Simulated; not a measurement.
Level of theory: DFT PBE, scalar-relativistic, plane waves, PAW, and for the lanthanide a 4f-in-core norm-conserving potential. All cells share a 690 eV cutoff and Γ-centred k meshes spaced at most about 0.3 Å⁻¹ (about 0.25 or finer for metals, 2π included). No spin polarisation.

All energies are static (0 K, no zero-point motion).

Two relaxed structures of Tm₂I₃:

A.

```
CELL_PARAMETERS angstrom
10.18996 0.00000 0.00000
-5.09498 8.82476 0.00000
0.00000 0.00000 3.85024
ATOMIC_POSITIONS crystal
Tm 0.33333 0.66667 0.00000
Tm 0.66667 0.33333 0.00000
I 0.50000 0.00000 0.00000
I 0.00000 0.50000 0.00000
I 0.50000 0.50000 0.00000
```

B.

```
CELL_PARAMETERS angstrom
5.91454 0.00000 0.00000
0.00000 5.91454 0.00000
0.00000 0.00000 5.91454
ATOMIC_POSITIONS crystal
Tm 0.50000 0.50000 0.50000
Tm 0.00000 0.00000 0.00000
I 0.50000 0.00000 0.00000
I 0.00000 0.50000 0.00000
I 0.00000 0.00000 0.50000
```

Task: Which would you expect to be lower, and how large is the difference?

Result: A is lower, by 83 meV/atom. A has space group P6/mmm (No. 191), 69.2 Å³/atom and no gap on its mesh; B has space group Pm-3m (No. 221), 41.4 Å³/atom and no gap. Counting I atoms around Tm (those within 1.25 times the shortest such distance or 1.15 times the sum of covalent radii, 1.27 where that leaves under three; the shortest distance is added where it exceeds 1.18 times the sum of covalent radii; a slash parts the counts of unlike sites), A has Tm 3 and B has Tm 6/12 from 4.2 Å. The lower one is the more open, so pressure narrows the difference. In A, around Tm lie 3 I at 2.94 Å; I has 2 Tm at 2.94 Å. In B, around Tm on its first site lie 12 I at 4.18 Å; Tm on its second site is surrounded by 6 I at 2.96 Å; around I lie 2 Tm at 2.96 Å, 4 Tm at 4.18 Å and 8 I at 4.18 Å. Both come from invented guesses.

These runs have no spin–orbit coupling, which can matter for I. In P6/mmm, Pm-3m an odd number of valence electrons (the lanthanide is held trivalent, its 4f shell in the core) allows no gap without spin; another valence of the lanthanide, a larger cell or a magnetic state could open one. Cells relaxed within their symmetry can be saddle points.

The lanthanide is trivalent by construction, without f bands, f moments or other valences.
